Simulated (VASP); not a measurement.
**YN (strained rocksalt): a r²SCAN single-point calculation in VASP**

INCAR

```
IBRION = -1
ISMEAR = -1
LASPH = .TRUE.
EDIFF = 1E-7
NBANDS = 15
LREAL = .FALSE.
LCHARG = .TRUE.
NELM = 120
LWAVE = .FALSE.
ISIF = 2
NSW = 0
SIGMA = 0.02
ALGO = Normal
METAGGA = R2SCAN
ENCUT = 520
PREC = Accurate
LELF = .TRUE.
```

KPOINTS

```
KPOINTS created by Atomic Simulation Environment
0
Gamma
10 10 10
0 0 0
```

KPOINTS_OPT

```
special points
7
Reciprocal
0.0000000000 0.0000000000 0.0000000000 1
0.5000000000 0.0000000000 0.5000000000 1
0.6250000000 0.2500000000 0.6250000000 1
0.3750000000 0.3750000000 0.7500000000 1
0.5000000000 0.5000000000 0.5000000000 1
0.5000000000 0.2500000000 0.7500000000 1
0.0000000000 0.5000000000 0.5000000000 1
```

POSCAR

```
Y  N
 1.0000000000000000
    -0.0961245424000000    2.4498455259999998    2.4498455259999998
     2.4498455259999998   -0.0961245424000000    2.4498455259999998
     2.4498455259999998    2.4498455259999998   -0.0961245424000000
 Y   N
   1   1
Cartesian
  0.0000000000000000  0.0000000000000000  0.0000000000000000
  2.4017832548000002  2.4017832548000002  2.4017832548000002
```

VASP ran with the recommended PBE PAW datasets (16 valence electrons in the cell).

Command

```
mpirun -np 1 vasp_std
```

OSZICAR

```
N       E                     dE             d eps       ncg     rms          rms(c)
DAV:   1     0.323157429047E+02    0.32316E+02   -0.85766E+03  3488   0.109E+03
DAV:   2    -0.384603462550E+02   -0.70776E+02   -0.64916E+02  4772   0.230E+02
DAV:   3    -0.415142141305E+02   -0.30539E+01   -0.30317E+01  4568   0.405E+01
DAV:   4    -0.415596924556E+02   -0.45478E-01   -0.45468E-01  3914   0.493E+00
DAV:   5    -0.415602886464E+02   -0.59619E-03   -0.59618E-03  4447   0.471E-01    0.282E+01
DAV:   6    -0.331428627207E+02    0.84174E+01   -0.63061E+00  4208   0.219E+01    0.288E+01
DAV:   7    -0.333203094651E+02   -0.17745E+00   -0.40202E-01  4187   0.560E+00    0.195E+01
DAV:   8    -0.333419228059E+02   -0.21613E-01   -0.16497E-01  4623   0.369E+00    0.284E+00
DAV:   9    -0.333381644152E+02    0.37584E-02   -0.19738E-02  4341   0.114E+00    0.894E-01
DAV:  10    -0.333383037764E+02   -0.13936E-03   -0.12400E-03  4123   0.395E-01    0.191E-01
DAV:  11    -0.333383341134E+02   -0.30337E-04   -0.17834E-04  4272   0.135E-01    0.824E-02
DAV:  12    -0.333383384475E+02   -0.43342E-05   -0.44882E-05  4229   0.723E-02    0.244E-02
DAV:  13    -0.333383394188E+02   -0.97132E-06   -0.59198E-06  4188   0.220E-02    0.735E-03
DAV:  14    -0.333383393718E+02    0.46997E-07   -0.25998E-07  4572   0.365E-03
   1 F= -.33338339E+02 E0= -.33338339E+02  d E =-.751586E-08
       N       E                     dE             ncg
DAV:   1     0.194105765693E+04   -0.47905E+04      210
DAV:   2     0.148610140149E+04   -0.45496E+03      287
DAV:   3     0.146776783507E+04   -0.18334E+02      260
DAV:   4     0.146735417364E+04   -0.41366E+00      246
DAV:   5     0.146735044094E+04   -0.37327E-02      252
DAV:   6     0.146735038148E+04   -0.59463E-04      267
DAV:   7     0.146735038056E+04   -0.91964E-06      259
DAV:   8     0.146735038054E+04   -0.18406E-07      205
```

From OUTCAR

```
k-points           NKPTS =    116   k-points in BZ     NKDIM =    116   number of bands    NBANDS=     15

   NELECT =      16.0000    total number of electrons

   dimension x,y,z NGX =    28 NGY =   28 NGZ =   28
   dimension x,y,z NGXF=    56 NGYF=   56 NGZF=   56

  energy-cutoff  :      520.00
  volume of cell :       31.14
      direct lattice vectors                 reciprocal lattice vectors
    -0.096124542  2.449845526  2.449845526    -0.192458846  0.200318749  0.200318749
     2.449845526 -0.096124542  2.449845526     0.200318749 -0.192458846  0.200318749
     2.449845526  2.449845526 -0.096124542     0.200318749  0.200318749 -0.192458846

 k-points in reciprocal lattice and weights: KPOINTS created by Atomic Simulation Env
   0.00000000  0.00000000  0.00000000       0.001
   0.10000000  0.00000000  0.00000000       0.006
   0.20000000  0.00000000  0.00000000       0.006
   0.30000000 -0.00000000 -0.00000000       0.006
   0.40000000  0.00000000 -0.00000000       0.006
   0.50000000  0.00000000 -0.00000000       0.003
   0.10000000  0.10000000 -0.00000000       0.006
   0.20000000  0.10000000 -0.00000000       0.012
   ...

 E-fermi :   4.0671

 k-point     1 :       0.0000    0.0000    0.0000
  band No.  band energies     occupation
      1     -38.8320      2.00000
      2     -17.8584      2.00000
      3     -17.8584      2.00000
      4     -17.8546      2.00000
      5      -9.8436      2.00000
      6       3.5846      2.00000
      7       3.5846      2.00000
      8       3.8298      1.99999
      9       6.8534      0.00000
     10       6.8534      0.00000
     11       7.3271      0.00000
     12       8.2124      0.00000
     13       9.0253      0.00000
     14       9.0253      0.00000
     15      15.0880      0.00000

 k-point     2 :       0.1000    0.0000    0.0000
  band No.  band energies     occupation
      1     -38.8238      2.00000
      2     -17.9542      2.00000
      3     -17.8625      2.00000
      4     -17.8619      2.00000
      5      -9.6998      2.00000
      6       3.0100      2.00000
      7       3.2640      2.00000
      8       3.5255      2.00000
      9       7.0209      0.00000
     10       7.0950      0.00000
     11       7.6262      0.00000
     12       8.6417      0.00000
     13       9.4773      0.00000
     14       9.4802      0.00000
     15      15.6377      0.00000

 k-point     3 :       0.2000    0.0000    0.0000
  band No.  band energies     occupation
      1     -38.8023      2.00000
      2     -18.1945      2.00000
      3     -17.8813      2.00000
      4     -17.8711      2.00000
      5      -9.3286      2.00000
      6       1.8707      2.00000
      7       2.6067      2.00000
      8       2.9291      2.00000
      9       7.3763      0.00000
     10       7.6992      0.00000
     11       8.2198      0.00000
     12       9.7540      0.00000
     13      10.5790      0.00000
     14      10.6017      0.00000
     15      16.9076      0.00000

 k-point     4 :       0.3000   -0.0000   -0.0000
  band No.  band energies     occupation
      1     -38.7754      2.00000
      2     -18.4712      2.00000
      3     -17.9045      2.00000
      4     -17.8824      2.00000
      5      -8.8735      2.00000
      6       0.7908      2.00000
      7       1.9857      2.00000
      8       2.3631      2.00000
      9       7.9405      0.00000
     10       8.5206      0.00000
     11       9.0641      0.00000
     12      10.8339      0.00000
     13      11.8966      0.00000
     14      11.9610      0.00000
     15      17.4812      0.00000

 k-point     5 :       0.4000    0.0000   -0.0000
  band No.  band energies     occupation
      1     -38.7536      2.00000
      2     -18.6815      2.00000
      3     -17.9230      2.00000
      4     -17.8915      2.00000
      5      -8.5011      2.00000
      6       0.0378      2.00000
      7       1.5698      2.00000
      8       1.9829      2.00000
      9       8.7262      0.00000
     10       9.3354      0.00000
     11       9.9639      0.00000
     12      11.1307      0.00000
     13      13.0721      0.00000
     14      13.1758      0.00000
     15      17.2060      0.00000

 k-point     6 :       0.5000    0.0000   -0.0000
  band No.  band energies     occupation
      1     -38.7452      2.00000
      2     -18.7590      2.00000
      3     -17.9301      2.00000
      4     -17.8949      2.00000
      5      -8.3563      2.00000
      6      -0.2337      2.00000
      7       1.4253      2.00000
      8       1.8506      2.00000
      9       9.2615      0.00000
     10       9.7089      0.00000
     11      10.6215      0.00000
     12      10.6343      0.00000
     13      13.6199      0.00000
     14      13.7465      0.00000
     15      17.2534      0.00000

 k-point     7 :       0.1000    0.1000   -0.0000
  band No.  band energies     occupation
      1     -38.8203      2.00000
      2     -17.9529      2.00000
      3     -17.8857      2.00000
      4     -17.8787      2.00000
      5      -9.6618      2.00000
      6       2.6460      2.00000
      7       3.3928      2.00000
      8       3.5909      2.00000
      9       6.6309      0.00000
     10       7.4394      0.00000
     11       7.7756      0.00000
     12       8.5395      0.00000
     13       9.1539      0.00000
     14      10.2341      0.00000
     15      15.8832      0.00000

 k-point     8 :       0.2000    0.1000   -0.0000
  band No.  band energies     occupation
      1     -38.8026      2.00000
      2     -18.1346      2.00000
      3     -17.9042      2.00000
      4     -17.8911      2.00000
      5      -9.3987      2.00000
      6       1.8329      2.00000
      7       2.8951      2.00000
      8       3.2586      2.00000
      9       6.5964      0.00000
     10       8.0117      0.00000
     11       8.4084      0.00000
     12       9.1606      0.00000
     13       9.7258      0.00000
     14      11.4487      0.00000
     15      16.9743      0.00000

 k-point     9 :       0.3000    0.1000   -0.0000
  band No.  band energies     occupation
      1     -38.7773      2.00000
      2     -18.3903      2.00000
      3     -17.9293      2.00000
      4     -17.9009      2.00000
      5      -9.0184      2.00000
      6       1.0122      2.00000
      7       2.1889      2.00000
      8       2.7222      2.00000
      9       6.9641      0.00000
     10       8.7366      0.00000
     11       9.2903      0.00000
     12      10.2254      0.00000
     13      10.8652      0.00000
     14      12.6195      0.00000
     15      17.7881      0.00000

 k-point    10 :       0.4000    0.1000   -0.0000
  band No.  band energies     occupation
      1     -38.7540      2.00000
      2     -18.6090      2.00000
      3     -17.9492      2.00000
      4     -17.9173      2.00000
      5      -8.6629      2.00000
      6       0.3451      2.00000
      7       1.6994      2.00000
      8       2.2387      2.00000
      9       7.6500      0.00000
     10       9.4470      0.00000
     11      10.2839      0.00000
     12      10.9842      0.00000
     13      12.1665      0.00000
     14      13.4264      0.00000
     15      17.2068      0.00000

 k-point    11 :       0.5000    0.1000   -0.0000
  band No.  band energies     occupation
      1     -38.7418      2.00000
      2     -18.7179      2.00000
      3     -17.9660      2.00000
      4     -17.9244      2.00000
      5      -8.4621      2.00000
      6      -0.0095      2.00000
      7       1.5187      2.00000
      8       1.9472      2.00000
      9       8.5611      0.00000
     10       9.5816      0.00000
     11      10.5914      0.00000
     12      11.3072      0.00000
     13      13.2982      0.00000
     14      13.7588      0.00000
     15      16.8123      0.00000

 k-point    12 :      -0.4000    0.1000    0.0000
  band No.  band energies     occupation
      1     -38.7455      2.00000
      2     -18.6849      2.00000
      3     -17.9781      2.00000
      4     -17.9139      2.00000
      5      -8.4941      2.00000
      6       0.0541      2.00000
      7       1.6212      2.00000
      8       1.9164      2.00000
      9       8.8988      0.00000
     10       9.3589      0.00000
     11       9.8668      0.00000
     12      11.4592      0.00000
     13      13.2344      0.00000
     14      13.6312      0.00000
     15      16.8782      0.00000

 k-point    13 :      -0.3000    0.1000    0.0000
  band No.  band energies     occupation
      1     -38.7634      2.00000
      2     -18.5213      2.00000
      3     -17.9762      2.00000
      4     -17.8929      2.00000
      5      -8.7487      2.00000
      6       0.5347      2.00000
      7       1.9273      2.00000
      8       2.1933      2.00000
      9       8.0667      0.00000
     10       8.9025      0.00000
     11       9.4810      0.00000
     12      10.7441      0.00000
     13      12.3031      0.00000
     14      12.9579      0.00000
     15      17.3333      0.00000

 ...

  Total       -1.7535515     -1.7535515     -1.7535515      0.8750194      0.8750194      0.8750194
  in kB      -90.2316086    -90.2316086    -90.2316086     45.0254305     45.0254305     45.0254305
  external PRESSURE =     -90.2316086 kB  Pullay stress =       0.0000000 kB

 POSITION                                       TOTAL-FORCE (eV/Angst)
 -----------------------------------------------------------------------------------
      0.00000      0.00000      0.00000         0.000000     -0.000000     -0.000000
      2.40178      2.40178      2.40178        -0.000000      0.000000      0.000000
 -----------------------------------------------------------------------------------
    total drift:                                0.000000      0.000000      0.000000

  FREE ENERGIE OF THE ION-ELECTRON SYSTEM (eV)
  ---------------------------------------------------
  free  energy   TOTEN  =       -33.3383393718 eV

  energy  without entropy=      -33.3383393643  energy(sigma->0) =      -33.33833937
```

* gap between bands v and c: 0.50 eV
* least direct gap: 1.00 eV
* pressure: -9.0 GPa

Band v is the last that the valence electrons fill when counted band by band, and c is the next.

The run took about 3.4 min on one core of a shared host (Intel Xeon Platinum 8488C) and held 0.24 GiB at most.
